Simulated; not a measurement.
**Eigenvalues along a path: AgF (flat honeycomb layer)**

```xyz
2
Lattice="3.9287 0.0000 0.0000 -1.9644 3.4024 0.0000 0.0000 0.0000 16.0000" Properties=species:S:1:pos:R:3 pbc="T T T"
Ag    0.0000    2.2682    8.0000
F     1.9644    1.1341    8.0000
```

The layer was relaxed from a prototype, whose stability wasn't tested.

Computed with an electronic-structure code; functional PBE, scalar-relativistic. Settings: a Γ-centred 9×9×1 k mesh, Fermi–Dirac smearing of 0.02 eV, no spin polarisation. Methods: LAPW: all electrons, basis error target 1 meV/atom.

Path points, in fractions of the reciprocal vectors: Γ (0.000, 0.000, 0.000), M (0.500, 0.000, 0.000), K (0.333, 0.333, 0.000). Levels in eV from the valence-band top; bands 10 to 20, counted from the lowest band of the run. The gap is 1.17 eV.

```
# k(1/Å) point b10 b11 b12 b13 b14 b15 b16 b17 b18 b19 b20
0.000 Γ -21.74 -4.53 -4.53 -3.04 -1.73 -1.64 -1.64 0.00 0.00 1.17 4.20
0.132 - -21.74 -4.53 -4.51 -3.06 -1.72 -1.65 -1.61 -0.08 -0.04 1.30 4.25
0.264 - -21.73 -4.54 -4.44 -3.12 -1.70 -1.65 -1.54 -0.29 -0.15 1.64 4.42
0.396 - -21.72 -4.53 -4.33 -3.19 -1.67 -1.66 -1.44 -0.56 -0.31 2.13 4.69
0.528 - -21.71 -4.51 -4.21 -3.26 -1.67 -1.64 -1.34 -0.85 -0.51 2.74 5.07
0.660 - -21.70 -4.47 -4.08 -3.32 -1.68 -1.63 -1.26 -1.12 -0.69 3.44 5.54
0.791 - -21.69 -4.43 -3.99 -3.36 -1.69 -1.62 -1.30 -1.20 -0.82 4.16 6.04
0.923 M -21.69 -4.41 -3.96 -3.37 -1.69 -1.63 -1.36 -1.19 -0.87 4.60 5.94
1.000 - -21.69 -4.41 -3.95 -3.37 -1.70 -1.63 -1.36 -1.18 -0.89 4.62 5.98
1.076 - -21.69 -4.39 -3.94 -3.37 -1.71 -1.63 -1.36 -1.16 -0.95 4.68 6.07
1.152 - -21.69 -4.37 -3.92 -3.37 -1.74 -1.63 -1.37 -1.13 -1.03 4.77 6.23
1.228 - -21.69 -4.35 -3.90 -3.38 -1.76 -1.63 -1.38 -1.13 -1.11 4.88 6.43
1.304 - -21.69 -4.33 -3.88 -3.38 -1.78 -1.62 -1.38 -1.22 -1.09 5.00 6.68
1.380 - -21.69 -4.31 -3.87 -3.38 -1.79 -1.62 -1.38 -1.28 -1.07 5.10 6.80
1.456 K -21.68 -4.31 -3.86 -3.38 -1.79 -1.62 -1.38 -1.31 -1.07 5.15 6.85
1.609 - -21.69 -4.33 -3.89 -3.38 -1.78 -1.62 -1.35 -1.23 -1.09 4.84 6.58
1.761 - -21.69 -4.40 -3.99 -3.35 -1.75 -1.62 -1.21 -1.15 -1.02 4.06 5.98
1.913 - -21.70 -4.47 -4.12 -3.30 -1.71 -1.63 -1.25 -0.97 -0.74 3.19 5.36
2.066 - -21.72 -4.52 -4.28 -3.23 -1.68 -1.66 -1.38 -0.67 -0.45 2.41 4.86
2.218 - -21.73 -4.54 -4.41 -3.14 -1.69 -1.66 -1.50 -0.36 -0.21 1.78 4.49
2.370 - -21.74 -4.53 -4.50 -3.07 -1.72 -1.65 -1.60 -0.11 -0.05 1.34 4.27
2.523 Γ -21.74 -4.53 -4.53 -3.04 -1.73 -1.64 -1.64 0.00 0.00 1.17 4.20
```

Timing: the run behind this (2 atoms in its input) took 2.2 min (wall time) on 2 threads of Intel Xeon at 2.5 GHz (Skylake/Cascade Lake), with a peak memory of 0.75 GiB. Launch command: `dft run input.yaml --threads 2 --pin off --max-ram 4096MiB --backend cpu --events-out ev --progress --plain --runs-dir out`. The host was shared, and the program was a development build.
